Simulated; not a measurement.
**Computed properties of Bi2Se2S (tetradymite)**

All numbers come from an electronic-structure code. Values at 0 K without nuclear motion; no magnetic order is allowed, and the phase may be a hypothetical one.

Structure: Bi2Se2S (tetradymite), at its r2SCAN+rVV10 minimum. Space group R-3m (No. 166), trigonal; a = 4.095 Å, c = 28.894 Å in the conventional setting, 27.98 Å³ an atom. Bi is surrounded by 3 Se at 2.84 Å and 3 S at 2.98 Å; Se is surrounded by 3 Bi at 2.84 Å; S is surrounded by 6 Bi at 2.98 Å.

```
Bi Se S
1.0
     2.04757    1.18216    9.63149
    -2.04757    1.18216    9.63149
     0.00000   -2.36433    9.63149
Bi Se S
2 2 1
Direct
  0.39635 0.39635 0.39635
  0.60365 0.60365 0.60365
  0.21565 0.21565 0.21565
  0.78435 0.78435 0.78435
  0.00000 0.00000 0.00000
```

Relaxed lattice by functional, symmetry kept:

| functional | k mesh | a (Å) | c (Å) | volume (Å³/atom) |
| --- | --- | --- | --- | --- |
| PBE-D3(BJ) | 8×8×8 | 4.095 | 28.098 | 27.20 |
| r2SCAN+rVV10 | 6×6×6 | 4.095 | 28.894 | 27.98 |
| PBE-D4 | 6×6×6 | 4.093 | 28.055 | 27.13 |

Gaps on the r2SCAN+rVV10 cell, each the least over its mesh and the special points:

| level | k mesh | gap (eV) | kind | edges | least direct gap (eV) |
| --- | --- | --- | --- | --- | --- |
| LDA | 8×8×8 | 0.21 | direct | Γ | 0.21 |
| PBE | 8×8×8 | 0.34 | direct | Γ | 0.34 |
| PBE+SOC | 8×8×8 | 0.18 | direct | Γ | 0.18 |
| r2SCAN | 8×8×8 | 0.60 | direct | Γ | 0.60 |
| r2SCANh | 4×4×4 | 0.96 | direct | Γ | 0.96 |
| HSE06 | 4×4×4 | 0.78 | direct | Γ | 0.78 |
| DDH-PBE0 | 4×4×4 | 0.56 | direct | Γ | 0.56 |
| PBE0 | 4×4×4 | 1.35 | direct | Γ | 1.35 |

PBE, PBE+SOC: smearing of 0.02 eV; the others have fixed occupations.
Wave cutoffs: 420 eV, 500 eV (r2SCAN, r2SCANh).

With HSE06 the gap is 0.78 eV and direct, at Γ. Spin-orbit coupling changes the PBE gap by -0.16 eV, to 0.18 eV. With so small a gap spin-orbit coupling can invert the bands, which the size of the gap doesn't show: the edges may have crossed and parted again.

r2SCAN covers 60 % of the step from PBE to HSE06. Spin-orbit coupling changes the least gap by -0.16 eV, while at T the distance between the top filled and the lowest empty level goes from 1.17 to 0.74 eV: it reshapes the band edges, and can invert them, so it can't be left out. Among these functionals the gap stays direct.

Only the levels marked +SOC include spin-orbit coupling.

Time and hardware: 12 timed runs behind this (inputs of 5 atoms) took 8.9 s to 4.1 min of wall time each (median 77 s), on 2 threads of AMD EPYC 7R13 (Zen 3), plus one NVIDIA H100 GPU for 5 of the runs. For example: LDA single point, 8.9 s on 2 threads; PBE band structure, 11 s on 2 threads; r2SCAN single point, 16 s on 2 threads; r2SCAN+rVV10 relaxation, 76 s on 2 threads; r2SCANh single point, 1.7 min on one NVIDIA H100 GPU, with 2 threads; PBE0 single point, 2.3 min on one NVIDIA H100 GPU, with 2 threads. Launch command of the longest: `dft run input.yaml --threads 2 --pin off --max-ram 18432MiB --backend cpu --events-out ev --progress --plain --runs-dir out`. This isn't a like-for-like benchmark. The hosts were shared, so the times are rough. The program was a development build.
